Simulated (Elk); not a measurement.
## Band table of a virtual crystal with nuclear charges 80.89, 53.11

```
cell (Å)
  3.5511 0.0000 0.0000
  0.0000 3.5511 0.0000
  0.0000 0.0000 3.5511
atom  nuclear charge  fractional position
  1  80.89  0.0000 0.0000 0.0000
  2  53.11  0.5000 0.5000 0.5000
```

The cell is a prototype at a set volume, not relaxed; it needn't be the stable phase.

Computed with Elk 11.2.3 (with local patches); functional PBEsol, scalar-relativistic. Settings: a Γ-centred 10×10×10 k mesh, Fermi–Dirac smearing of 0.054 eV, R·Kmax = 7.5, lmax = 8, sphere radii Z=80.89 2.40, Z=53.11 2.40 bohr, no spin polarisation. Methods: all-electron APW+lo with Dirac cores.

This run: nuclear charges 80.89 and 53.11.

Fractional nuclear charges stand for the mean of neighbouring elements (virtual-crystal approximation).

Spin–orbit coupling is left out of the bands (the Dirac cores keep it), which matters for the heavy atoms. Elk's basis wasn't converged run by run.

Path points, in fractions of the reciprocal vectors: Γ (0.000, 0.000, 0.000), X (0.000, 0.500, 0.000), M (0.500, 0.500, 0.000), R (0.500, 0.500, 0.500). The distance column jumps between branches of the path. Levels in eV from the Fermi level; bands 9 to 22, counted from the lowest band of the run. The gap is zero.

```
# k(1/Å) point b9 b10 b11 b12 b13 b14 b15 b16 b17 b18 b19 b20 b21 b22
0.000 Γ -16.13 -11.36 -11.36 -10.85 -10.85 -10.85 -4.69 -3.32 -3.32 -3.32 4.06 4.06 8.83 8.83
0.177 - -16.04 -11.35 -11.32 -10.87 -10.87 -10.84 -5.56 -3.19 -3.19 -2.69 4.09 4.54 8.11 8.20
0.354 - -15.77 -11.33 -11.25 -10.94 -10.94 -10.83 -6.90 -2.82 -2.82 -1.88 4.17 5.09 6.86 6.86
0.531 - -15.39 -11.31 -11.21 -11.03 -11.03 -10.84 -8.09 -2.29 -2.29 -1.10 3.86 4.28 5.47 5.47
0.708 - -15.01 -11.30 -11.27 -11.10 -11.10 -10.83 -8.88 -1.78 -1.78 -0.21 2.32 4.38 4.41 4.41
0.885 X -14.84 -11.34 -11.28 -11.11 -11.11 -10.83 -9.14 -1.55 -1.55 0.70 1.16 4.00 4.00 4.42
1.062 - -14.80 -11.29 -11.24 -11.11 -11.08 -10.85 -9.07 -2.50 -1.55 -0.08 1.90 4.17 4.36 4.94
1.239 - -14.71 -11.25 -11.08 -11.05 -10.95 -10.89 -8.82 -4.06 -1.63 -1.54 2.88 4.67 4.80 6.36
1.415 - -14.60 -11.20 -11.04 -10.94 -10.82 -10.71 -8.34 -5.48 -3.28 -1.54 3.74 5.06 5.45 7.55
1.592 - -14.51 -11.17 -11.01 -10.98 -10.66 -10.42 -7.60 -6.54 -4.79 -1.53 4.62 5.19 6.43 7.15
1.769 M -14.48 -11.16 -11.00 -11.00 -10.61 -10.27 -6.96 -6.96 -5.69 -1.53 5.24 5.24 6.53 7.10
1.978 - -14.53 -11.17 -11.00 -10.99 -10.68 -10.49 -7.46 -6.75 -4.45 -1.55 4.34 5.40 6.33 7.22
2.186 - -14.76 -11.24 -11.00 -10.95 -10.85 -10.85 -7.66 -6.19 -2.31 -1.69 3.15 5.67 5.84 7.46
2.395 - -15.18 -11.28 -11.05 -11.01 -10.98 -10.92 -7.40 -5.38 -2.10 -0.38 2.55 5.85 6.31 6.49
2.603 - -15.65 -11.30 -11.21 -10.97 -10.93 -10.88 -6.72 -4.47 -2.67 -0.68 4.11 5.42 5.76 6.78
2.812 - -16.00 -11.34 -11.32 -10.88 -10.87 -10.85 -5.65 -3.67 -3.14 -2.17 4.27 4.58 7.26 8.07
3.021 Γ -16.13 -11.36 -11.36 -10.85 -10.85 -10.85 -4.69 -3.32 -3.32 -3.32 4.06 4.06 8.83 8.83
3.239 - -15.99 -11.33 -11.33 -10.88 -10.86 -10.86 -5.66 -3.51 -3.51 -1.94 4.46 4.46 7.12 8.26
3.458 - -15.61 -11.23 -11.23 -10.94 -10.93 -10.93 -6.63 -3.95 -3.95 -0.13 4.87 5.42 5.42 6.69
3.677 - -15.08 -11.14 -11.14 -11.02 -11.02 -10.88 -7.21 -4.37 -4.37 -0.18 4.24 4.24 5.00 7.48
3.896 - -14.53 -11.25 -11.25 -10.91 -10.91 -10.70 -7.34 -4.61 -4.61 -1.70 2.33 2.33 5.84 9.58
4.115 - -14.01 -11.40 -11.40 -10.75 -10.75 -10.75 -6.71 -4.58 -4.58 -2.93 0.67 0.67 3.53 12.06
4.334 - -13.49 -11.53 -11.53 -11.23 -10.64 -10.64 -5.24 -4.35 -4.35 -3.58 -0.57 -0.57 0.67 14.73
4.553 R -13.19 -11.57 -11.57 -11.57 -10.60 -10.60 -4.18 -4.18 -4.18 -3.55 -1.08 -1.08 -1.08 16.82
4.761 - -13.47 -11.54 -11.51 -11.26 -10.65 -10.61 -5.08 -4.63 -4.08 -3.68 -0.84 -0.23 0.42 14.47
4.970 - -13.94 -11.45 -11.36 -10.79 -10.79 -10.68 -6.62 -5.12 -3.77 -3.32 -0.16 1.48 3.04 11.65
5.178 - -14.35 -11.34 -11.17 -10.98 -10.80 -10.63 -7.86 -4.91 -3.26 -2.62 0.87 3.20 5.91 9.02
5.387 - -14.63 -11.23 -11.14 -11.10 -10.89 -10.80 -8.65 -3.93 -2.59 -1.56 2.13 3.58 6.76 7.22
5.595 - -14.79 -11.26 -11.25 -11.15 -11.03 -10.85 -9.04 -2.52 -1.89 -0.22 2.23 3.37 5.09 5.26
5.804 X -14.84 -11.34 -11.28 -11.11 -11.11 -10.83 -9.14 -1.55 -1.55 0.70 1.16 4.00 4.00 4.42
7.055 R -13.19 -11.57 -11.57 -11.57 -10.60 -10.60 -4.18 -4.18 -4.18 -3.55 -1.08 -1.08 -1.08 16.82
7.276 - -13.50 -11.50 -11.50 -11.25 -10.67 -10.59 -4.83 -4.83 -4.22 -3.91 -0.15 -0.15 0.11 13.64
7.497 - -13.99 -11.32 -11.32 -10.88 -10.74 -10.59 -5.87 -5.87 -5.05 -3.13 1.72 1.72 2.43 10.25
7.719 - -14.35 -11.11 -11.11 -11.08 -10.61 -10.39 -6.66 -6.66 -5.53 -2.10 3.85 3.85 5.15 7.62
7.940 M -14.48 -11.16 -11.00 -11.00 -10.61 -10.27 -6.96 -6.96 -5.69 -1.53 5.24 5.24 6.53 7.10
```

Cost: the Elk run behind this (2 atoms in its input) needed 50 s of wall time on one thread of Arm Neoverse N1. Command: `OMP_NUM_THREADS=1 elk`. The host was shared with other jobs.
